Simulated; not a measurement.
Method: DFT PBE, scalar-relativistic, plane waves, PAW. All cells share a 420 eV cutoff and Γ-centred k meshes spaced at most about 0.3 Å⁻¹ (2π included). No spin polarisation.

Each guess is relaxed in cell and atoms at zero pressure, on a coarse mesh first where it starts far from rest and then on a converged one. The steps can't lower the symmetry of the start, but it can rise. Energies are static (0 K, no zero-point motion).

Two unrelaxed guesses for Al₃BAs₄:

Guess 1.

```yaml
crystal:
  lattice:
    - [3.75755, 0.00000, 0.00000]
    - [0.00000, 3.75755, 5.31397]
    - [0.00000, -3.75755, 5.31397]
  atoms:
    - { symbol: Al, position: [0.00000, 0.00000, 0.50000] }
    - { symbol: Al, position: [0.50000, 0.50000, 0.50000] }
    - { symbol: Al, position: [0.00000, 0.50000, 0.00000] }
    - { symbol: B, position: [0.50000, 0.00000, 0.00000] }
    - { symbol: As, position: [0.50000, 0.12500, 0.62500] }
    - { symbol: As, position: [0.00000, 0.12500, 0.12500] }
    - { symbol: As, position: [0.00000, 0.62500, 0.62500] }
    - { symbol: As, position: [0.50000, 0.62500, 0.12500] }
```

Guess 2.

```yaml
crystal:
  lattice:
    - [3.75755, 0.00000, 0.00000]
    - [0.00000, 3.75755, 0.00000]
    - [0.00000, 0.00000, 10.62795]
  atoms:
    - { symbol: Al, position: [0.00000, 0.00000, 0.75000] }
    - { symbol: Al, position: [0.50000, 0.50000, 0.00000] }
    - { symbol: Al, position: [0.00000, 0.00000, 0.25000] }
    - { symbol: B, position: [0.50000, 0.50000, 0.50000] }
    - { symbol: As, position: [0.50000, 0.00000, 0.87500] }
    - { symbol: As, position: [0.00000, 0.50000, 0.12500] }
    - { symbol: As, position: [0.50000, 0.00000, 0.37500] }
    - { symbol: As, position: [0.00000, 0.50000, 0.62500] }
```

Question: Which guess leads to the lower structure, and by how much?

Answer: Guess 2 ends lower, by 7 meV/atom. Guess 1: Amm2 at 18.8 Å³/atom → Amm2 at 21.0 Å³/atom; Guess 2: P-4m2 at 18.8 Å³/atom → P-4m2 at 21.0 Å³/atom. Counting As atoms around Al and B (those within 1.25 times the shortest such distance or 1.15 times the sum of covalent radii), the end of guess 1 and the end of guess 2 both have Al 4, B 4. End of guess 1. Conventional cell: a = 3.881 Å, b = 7.806 Å, c = 11.108 Å. Around Al on a site of symmetry m lie 4 As at 2.40–2.52 Å; B is surrounded by 2 As at 2.16 Å and 2 As at 2.29 Å; around As on a site of symmetry m lie 1 B at 2.16 Å and 3 Al at 2.46–2.47 Å; 3 more sites not described. End of guess 2. Conventional cell: a = 3.861 Å, c = 11.255 Å. Around Al on a site of symmetry 2mm lie 4 As at 2.44–2.45 Å; B is surrounded by 4 As at 2.24 Å; As on its first site has 4 Al at 2.44 Å; 2 more sites not described.

Cells without such a test can be saddle points. Shaken at random and relaxed again, the end of guess 2 came back. Neither end is the lowest form computed: that has Al and B ordered on zinc blende sites, space group P-43m (No. 215) and lies 16 meV/atom below the better end. Some types were kept out of the candidates beforehand, so the set may lack a known form.
